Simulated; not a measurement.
## Nb₂O₅ at a changed volume — electric field gradients

The cell is an entry of the Crystallography Open Database (COD), relaxed with PBE at fixed cell and then changed (volume scaled by 0.94, ions relaxed).

```
Nb O
1.0
     6.23507   -2.39019    0.00000
     6.23507    2.39019    0.00000
    -1.41425    0.00000    5.25968
Nb O
4 10
Direct
  0.37794 0.89733 0.74378
  0.10267 0.62206 0.75622
  0.62206 0.10267 0.25622
  0.89733 0.37794 0.24378
  0.45837 0.33527 0.54858
  0.66473 0.54163 0.95142
  0.54163 0.66473 0.45142
  0.33527 0.45837 0.04858
  0.71456 0.87340 0.86995
  0.12660 0.28544 0.63005
  0.28544 0.12660 0.13005
  0.87340 0.71456 0.36995
  0.07379 0.92621 0.75000
  0.92621 0.07379 0.25000
```

Atoms are numbered from 1 in the order listed; like atoms form one site, named after its first atom.

The numbers come from a DFT calculation (PBE, plane waves and PAW, scalar-relativistic, 420 eV cutoff, Γ-centred 5×5×5 k-points, Fermi–Dirac smearing 0.02 eV).

C_Q = eQV_zz/h, which is 24.18 MHz for Q = 1 b and V_zz = 10²¹ V/m²; η = (V_xx − V_yy)/V_zz. Directions are in the Cartesian axes of the cell vectors above, for the atom listed; none is given where the gradient is under 0.02 or η is above 0.95.

```
site  first atom                                           first shell  V_zz (10²¹ V/m²)     η  direction of V_zz (x, y, z)
  Nb           1                                    6 O at 1.81–2.19 Å              5.91  0.24              0.51 -0.25 0.82
  O5           5  2 Nb at 1.81–2.02 Å, angle 149°; also 1 Nb at 3.29 Å              1.25  0.23              -0.58 0.79 0.17
  O9           9                                   3 Nb at 1.93–2.19 Å             -2.96  0.30              0.42 0.71 -0.56
 O13          13                            2 Nb at 1.90 Å, angle 130°             -2.19  0.86              -0.52 0.00 0.85
```

Without spin–orbit coupling (the program notes it for Nb) the gradients can shift by some per cent, and by up to a factor of two, as the program warns. At this changed cell the PBE pressure is 15 GPa.

The relaxation (6 steps) took 20 s of wall time (76 s of CPU time) and 0.87 GiB at its peak, on 4 threads of Intel Xeon Platinum 8488C (Sapphire Rapids) (x86_64; 16 cores open to the job, memory cap 8.0 GiB, no GPU), a shared host with a load of 0.3 a core.
